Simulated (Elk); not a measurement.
# A metal with nuclear charge 42.51 (Mo–Tc)

In a virtual crystal each site holds one averaged atom with a fractional nuclear charge, a model of a random alloy or of doping without local disorder.

Elk 11.2.3 (with local patches), all-electron APW+lo, PBEsol, scalar-relativistic bands, R·Kmax = 7.5, lmax = 8, energies extrapolated to zero smearing, Fermi–Dirac smearing of 0.082 eV, spheres of 2.32 bohr, meshes bcc 18×18×18, fcc 17×17×17, hcp 16×16×9; all structures at 13.37 Å³/atom, hcp at c/a = 1.62. For eight real non-magnetic metals such differences agreed with a second LAPW code within 2 meV/atom on the same meshes, but the meshes themselves leave up to 10 meV/atom. N(EF) comes from the interpolated density of states. The volume was set, not relaxed.

Question: Which structure is lowest at this volume?

Answer: bcc, 99 meV/atom below fcc:

```csv
structure,"E − E(bcc, no spin) (meV/atom)","N(EF), interpolated DOS (states/eV/atom)"
bcc,0.0,0.96
fcc,99.2,0.91
hcp,115.1,1.23
```

Run times: 3 timed runs behind this took 25 to 64 s of wall time each, on one thread of Arm Neoverse N1. Launch command: `OMP_NUM_THREADS=1 elk`. The hosts were shared, so the times are rough.
